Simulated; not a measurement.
The calculation used DFT PBE, scalar-relativistic, plane waves, PAW. Plane waves to 420 eV, a 12×12×4 mesh through Γ for the 6-atom cell and 0.02 eV Gaussian smearing; no spin polarisation.

Energies over the elements count from the elements' standard structures at the same level (O₂ as a molecule), with no fitted energy shifts.

**Question.** Propose a candidate for a trigonal semiconductor with formula MgZn₂O₃, with a gap near 1.2 eV, a formation energy near −1.81 eV/atom and about 12 Å³ per atom, in a cell of 6 atoms.

**Answer.** MgZn₂O₃, space group P3m1 (No. 156). Mg is surrounded by 4 O at 1.99–2.00 Å; around Zn on its first site lie 4 O at 2.00 Å; Zn on its second site has 4 O at 2.00–2.01 Å; around O on its first site lie 3 Mg at 1.99 Å and 1 Zn at 2.00 Å; 2 more sites not described.

```cif
data_structure
_symmetry_space_group_name_H-M 'P3m1'
_symmetry_Int_Tables_number 156
_cell_length_a 3.2676
_cell_length_b 3.2676
_cell_length_c 7.9645
_cell_angle_alpha 90.000
_cell_angle_beta 90.000
_cell_angle_gamma 120.000
_cell_volume 73.65
loop_
_atom_site_label
_atom_site_type_symbol
_atom_site_symmetry_multiplicity
_atom_site_Wyckoff_symbol
_atom_site_fract_x
_atom_site_fract_y
_atom_site_fract_z
_atom_site_occupancy
Mg1 Mg 1 b 0.33333 0.66667 0.33045 1
Zn1 Zn 1 a 0.00000 0.00000 0.00186 1
Zn2 Zn 1 c 0.66667 0.33333 0.66660 1
O1 O 1 a 0.00000 0.00000 0.25268 1
O2 O 1 c 0.66667 0.33333 0.91747 1
O3 O 1 b 0.33333 0.66667 0.58094 1
```

- Volume per atom: 12.27 Å³
- Density: 4.58 g/cm³
- Formation energy: −1.813 eV/atom
- Gap on the 12×12×4 mesh of the 6-atom cell: 1.24 eV

The cell was found from a structure generator's guess, not taken from experiment. Other answers may fit too; this one was computed.

Kohn–Sham gaps at this level usually fall short of measured ones. A later test with randomly moved atoms came back to the same energy, though modes that don't fit the test's cell weren't probed.

Wall-clock times with 6 atoms in the input, where recorded: PBE single point, 6.2 s; PBE cell relaxation, 2.3 min. They ran on one thread of AMD EPYC (Zen 3). Launch command: `dft run input.yaml --threads 1 --pin off --max-ram 2560MiB --backend cpu --events-out ev --progress --plain --runs-dir out`. The times give a sense of scale, and aren't a controlled comparison. The hosts were shared with other jobs. The program was a development build.
